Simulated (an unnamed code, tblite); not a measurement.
BaO: GFN2-xTB, run from Python

These are simulated results from tblite 0.8.0, not measurements. The cell was built from a prototype and was relaxed with r2SCAN in plane waves (unnamed code). Not every such cell is a known phase. All runs are without spin polarisation.

The symmetry is Pm-3m (No. 221, cubic); conventional cell a = 3.319 Å, 18.28 Å³ an atom. Ba is surrounded by 8 O at 2.87 Å; O is surrounded by 8 Ba at 2.87 Å.

tblite solves periodic systems at the zone centre alone, so the script builds a cluster of 3×3×3 conventional cells (54 atoms), which folds in a coarse mesh of k points.

run.py reads:

```python
import json
from ase import Atoms
from ase.build import make_supercell
from ase.units import Bohr, GPa, Hartree
from tblite.interface import Calculator

atoms = Atoms(['Ba', 'O'],
              cell=[[3.318908, -0.0, -0.0], [-0.0, 3.318908, 0.0], [-0.0, 0.0, 3.318908]],
              scaled_positions=[[0.0, -0.0, -0.0], [0.5, 0.5, 0.5]],
              pbc=True)
cluster = make_supercell(atoms, [[3, 0, 0], [0, 3, 0], [0, 0, 3]])
calc = Calculator('GFN2-xTB', cluster.numbers, cluster.positions / Bohr, lattice=cluster.cell[:] / Bohr, periodic=cluster.pbc)
calc.set('temperature', 0.02 / Hartree)
calc.set('max-iter', 150)
res = calc.singlepoint()
levels = res.get('orbital-energies') * Hartree
nv = round(res.get('orbital-occupations').sum() / 2)
cells = len(cluster) // len(atoms)
out = {'energy_per_cell': res.get('energy') * Hartree / cells, 'homo': levels[nv - 1], 'lumo': levels[nv],
       'stress': (-res.get('virial') * Hartree / cluster.get_volume() / GPa).tolist(), 'charges': res.get('charges')[:len(atoms)].tolist(), 'electrons': 2 * nv / cells}
json.dump(out, open('results.json', 'w'))
for key, value in out.items():
    print(key, value)
```

Command: `python run.py`.

What it printed:

```
------------------------------------------------------------
  cycle        total energy    energy error   density error
------------------------------------------------------------
      1     -99.26666528225  -9.9686692E+01   5.4700680E-01
      2     -83.47852194739   1.5788143E+01   5.0959277E-01
      3     -110.6552993786  -2.7176777E+01   2.9570412E-01
      4     -119.5584146847  -8.9031153E+00   2.1016331E-01
      5     -123.2582077307  -3.6997930E+00   7.9546809E-02
      6     -121.8135826957   1.4446250E+00   1.2800996E-01
      7     -122.2504204027  -4.3683771E-01   1.1319837E-01
      8     -123.2289639441  -9.7854354E-01   5.1950183E-02
      9     -123.6369132430  -4.0794930E-01   6.4974152E-03
     10     -123.6394555542  -2.5423111E-03   2.7018212E-03
     11     -123.6394691993  -1.3645104E-05   1.2675854E-03
     12     -123.6395489884  -7.9789095E-05   9.9726214E-04
     13     -123.6395815957  -3.2607345E-05   6.4859276E-04
     14     -123.6395823754  -7.7969506E-07   6.4535793E-04
     15     -123.6395856287  -3.2532523E-06   6.3484349E-04
     16     -123.6396048184  -1.9189706E-05   5.1458991E-04
     17     -123.6396350247  -3.0206364E-05   2.4426750E-04
     18     -123.6396355589  -5.3412946E-07   3.9874328E-04
     19     -123.6396391136  -3.5547556E-06   1.0001419E-04
     20     -123.6396395127  -3.9904502E-07   8.6832764E-05
     21     -123.6396397029  -1.9022909E-07   4.9360072E-05
     22     -123.6396397391  -3.6178221E-08   4.7813206E-05
     23     -123.6396398423  -1.0325732E-07   4.6767147E-05
     24     -123.6396398530  -1.0696667E-08   5.0201382E-05
     25     -123.6396398522   8.1830365E-10   4.9696904E-05
     26     -123.6396398560  -3.7553178E-09   5.1206240E-05
     27     -123.6396398698  -1.3817555E-08   5.4670794E-05
     28     -123.6396399022  -3.2463504E-08   3.6454457E-05
     29     -123.6396398962   6.0791479E-09   3.1640426E-05
     30     -123.6396398997  -3.5807659E-09   2.4318359E-05
     31     -123.6396399014  -1.6316051E-09   3.2193415E-05
     32     -123.6396398974   4.0135717E-09   3.2210161E-05
     33     -123.6396398991  -1.7942625E-09   2.2612739E-05
     34     -123.6396399047  -5.5658944E-09   1.3384386E-05
------------------------------------------------------------

energy_per_cell -124.60762849484854
homo -12.63886554045392
lumo -12.638865540453864
stress [[-9.225536745001804, -1.0089241070483644e-06, -1.0089212820664837e-06], [-1.0089241072213774e-06, -9.225536745005307, -1.0089214417171302e-06], [-1.0089212819191053e-06, -1.0089214417976102e-06, -9.22553674499585]]
charges [0.4814715264821152, -0.4814593471417814]
electrons 8.0
```

The cycle table is in hartree for the whole cluster, and the lines after it are in eV (the energy for one cell). The printed stress is in GPa and positive in compression, and the pressure is its mean diagonal.

GFN2-xTB gives no gap at the points read. On the same cell, plane-wave PBE (unnamed code, 8×8×8 k points and the special points) gives a gap of 1.86 eV and r2SCAN a gap of 2.27 eV; on shared hosts these took about 1.7 and 4.2 core-seconds on the 2-atom cell. Spin-orbit coupling, left out in all these runs, can cut or reorder the gap by tenths of an eV, up to about 1 eV with Pb or Bi. This method closes a gap that PBE finds, a failure in kind.

The same script was run on cells scaled at fixed shape and fractional coordinates:

```json
{"volume (Å³/atom)": "16.09", "energy (meV/atom)": "-73.0", "pressure (GPa, positive in compression)": "-1.08", "gap (eV)": "0.09"}
{"volume (Å³/atom)": "17.18", "energy (meV/atom)": "-51.0", "pressure (GPa, positive in compression)": "-5.54", "gap (eV)": "0.00"}
{"volume (Å³/atom)": "18.28", "energy (meV/atom)": "0.0", "pressure (GPa, positive in compression)": "-9.23", "gap (eV)": "0.00"}
{"volume (Å³/atom)": "19.38", "energy (meV/atom)": "72.1", "pressure (GPa, positive in compression)": "-11.61", "gap (eV)": "0.00"}
{"volume (Å³/atom)": "20.47", "energy (meV/atom)": "156.3", "pressure (GPa, positive in compression)": "-12.97", "gap (eV)": "0.00"}
```

The minimum lies beyond the smallest of these volumes.

xTB was fitted mostly to molecules, and a small cluster samples few k points, so gaps, pressures and kinks along a curve can be far from a solid's.

Spin-orbit coupling is left out.
